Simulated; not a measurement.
EuN, relaxed from a WC-type start to space group Amm2 (read at 0.02 Å)

Level of theory: DFT, PBE+U (U_eff = 6 eV on Eu 4f), scalar-relativistic, collinear spin; plane waves to 420 eV with PAW datasets, Γ-centred 10×10×10 mesh, 0.05 eV Gaussian smearing. The datasets are the program's generated set soft_2.

```yaml
crystal:
  lattice:
    - [3.43557, 0.00000, 0.00000]
    - [-1.71778, 3.00633, 0.00000]
    - [0.00000, 0.00000, 3.12939]
  atoms:
    - { symbol: Eu, position: [0.99536, 0.99073, 0.00000] }
    - { symbol: N, position: [0.67130, 0.34261, 0.50000] }
```

This is a trial structure; measured cells of the compound in the Crystallography Open Database are in space group Fm-3m (rock salt).

Magnetic state: ferromagnetic, site spin moments Eu 6.09; N -0.28 μB.

The geometry was relaxed with PBE+U to a residual pressure of 0.1 GPa and stays fixed; the gap of the first row includes a band path, the others are on their meshes. A negative pressure means that the level wants a smaller cell.

```
                        level    k-mesh  gap (eV)  P (GPa)  largest spin moment (μB)  f electrons (Löwdin)
PBE+U (U_eff = 6 eV on Eu 4f)  10×10×10     metal      0.1                      6.09                  6.29
```

Problem. One more run on this cell gave a gap of zero (metallic), a pressure of 1.7 GPa, a largest spin moment of 6.28 μB. Which level was it?
A. PBE+U (U_eff = 2 eV on Eu 4f) (10×10×10)
B. PBE+U (U_eff = 6 eV on Eu 4f) with spin–orbit coupling, moments started along [001] (10×10×10)
C. PBE+U (U_eff = 5 eV on Eu 4f) (10×10×10)
D. PBE+U (U_eff = 7 eV on Eu 4f) (10×10×10)

Solution. A.

Problem. One more run on this cell gave a gap of zero (metallic), a pressure of 1.7 GPa, a largest spin moment of 6.20 μB. Which level was it?
A. PBE+U (U_eff = 7 eV on Eu 4f) (10×10×10)
B. PBE+U (U_eff = 5 eV on Eu 4f) (10×10×10)
C. PBE+U (U_eff = 6 eV on Eu 4f) with spin–orbit coupling, moments started along [001] (10×10×10)
D. PBE+U (U_eff = 2 eV on Eu 4f) (10×10×10)

Solution. B.

The levels offered and not asked for:
```json
{"level": "PBE+U (U_eff = 7 eV on Eu 4f)", "k-mesh": "10×10×10", "gap (eV)": "metal", "P (GPa)": "-1.7", "largest spin moment (μB)": "5.98", "f electrons (Löwdin)": "6.14"}
{"level": "PBE+U (U_eff = 6 eV on Eu 4f) with spin–orbit coupling, moments started along [001]", "k-mesh": "10×10×10", "gap (eV)": "metal", "P (GPa)": "-0.9", "largest spin moment (μB)": "5.82", "f electrons (Löwdin)": "6.22"}
```

**Reading the ladder.**

From U = 2 to 7 eV on Eu the pressure goes from 1.7 to -1.7 GPa, the crystal stays metallic, and the largest spin moment goes from 6.28 to 5.98 μB.

Site moments are integrated over atomic spheres, and over Gaussian weights of 0.5 Å with spin–orbit coupling, which catches less, so rows with and without it don't compare exactly; the coupling itself also lowers spin moments.

For an f⁶ shell, the formal count of Eu here, Hund's rules give L = S = 3 and J = 0, a non-magnetic ion. Spin-polarised DFT, with or without U, favours a large spin moment instead, a known failure, so moments and magnetic energies here aren't predictions.

With a Hubbard U or exact exchange the result depends on the state in which the open shell ends, and a lower one can't be excluded.

Pressures are a third of the stress tensor's trace.

Timing: 5 of the runs behind this (inputs of 2 atoms) needed 8.7 to 68 s of wall time each (median 9.5 s), on 2 threads of AMD EPYC 9R45 (Zen 5). Of these: PBE+U single point (3 runs), 8.7 to 9.5 s each; PBE+U single point with spin-orbit coupling, 68 s. Launch command: `dft run input.yaml --threads 2 --pin off --max-ram 2662MiB --backend cpu --events-out ev --progress --plain --runs-dir out`. The times give a sense of scale, and aren't a controlled comparison. The hosts were shared with other jobs. The program was a development build.
